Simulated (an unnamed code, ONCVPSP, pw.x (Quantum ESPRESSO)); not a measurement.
**pw.x on sc Ta: one setting changed**

Potential: optimised norm-conserving Vanderbilt (ONCV), ONCVPSP 4.0.1.1 (patched build), PBE; core [Kr] 4d10 4f14, reference 5s2 5p6 5d3 6s2; waves: 5s+6s: rc 1.55 bohr, ncon 4, nbas 7, qcut 6 1/bohr, 2 projectors; 5p: rc 2.15 bohr, ncon 3, nbas 7, qcut 6.1 1/bohr, 2 projectors, debl 1.6 Ha; 5d: rc 2.20 bohr, ncon 4, nbas 9, qcut 6.1 1/bohr, 2 projectors, debl 1.1 Ha; local part: polynomial inside 1.05 bohr (lpopt 4, dvloc0 0 Ha); core correction: polynomial model core, fcfact 0.25.

The reference run (k-mesh 12³, cutoffs 115/460 Ry, Fermi–Dirac 0.01 Ry, mixing_beta 0.4, conv_thr 1e-9, no spin) gives -0.16 GPa at 20.376 Å³/atom, where all-electron LAPW gives 1.79 GPa. This run, with its own iteration cap, changes conv_thr to 1.0, a wrong or extreme entry chosen on purpose.

```
&control
  calculation='scf', prefix='x', pseudo_dir='./', outdir='./tmp', tstress=.true., disk_io='none'
/
&system
  ibrav=0, nat=1, ntyp=1, ecutwfc=115, ecutrho=460, nbnd=14,
  occupations='smearing', smearing='fd', degauss=0.01
/
&electrons
  conv_thr=1, mixing_beta=0.4, electron_maxstep=70
/
ATOMIC_SPECIES
Ta 1.0 Ta.UPF
CELL_PARAMETERS angstrom
  2.73132247 0.00000000 0.00000000
  0.00000000 2.73132247 0.00000000
  0.00000000 0.00000000 2.73132247
ATOMIC_POSITIONS crystal
Ta 0.0000 0.0000 0.0000
K_POINTS automatic
12 12 12 0 0 0
```

```bash
pw.x < Ta.scf.in > Ta.scf.out
```

**Question.** How does the run end?

**Answer.** It converges in 1 iterations; the free energy moves by +43.3 meV/atom and the pressure by -38.21 GPa. The result is not a property of the crystal.

```
Message from routine setup:
     using ibrav=0 with symmetry is DISCOURAGED, use correct ibrav instead
     lattice parameter (alat)  =       5.1615  a.u.
     unit-cell volume          =     137.5041 (a.u.)^3
     number of electrons       =        13.00
     number of Kohn-Sham states=           14
     kinetic-energy cutoff     =     115.0000  Ry
     charge density cutoff     =     460.0000  Ry
     scf convergence threshold =      1.0E+00
     Exchange-correlation= PBE
     number of k points=    84  Fermi-Dirac smearing, width (Ry)=  0.0100
     iteration #  1     ecut=   115.00 Ry     beta= 0.40
     the Fermi energy is    16.1260 ev
!    total energy              =    -128.83518112 Ry
     estimated scf accuracy    <       0.01559029 Ry
     smearing contrib. (-TS)   =      -0.00367046 Ry
     The total energy is F=E-TS. E is the sum of the following terms:
     one-electron contribution =     -25.88484760 Ry
     hartree contribution      =      17.73556872 Ry
     xc contribution           =     -27.78137224 Ry
     ewald contribution        =     -92.90085955 Ry
     convergence has been achieved in   1 iterations
          total   stress  (Ry/bohr**3)                   (kbar)     P=     -383.79
     Message from routine punch:
     Nothing written, as per user request (disk_io='none')
```

The run took about 20 s on one core of a shared host (Neoverse-N1, 64 threads, 124 GiB, load 57).

The version of Quantum ESPRESSO was 7.5.
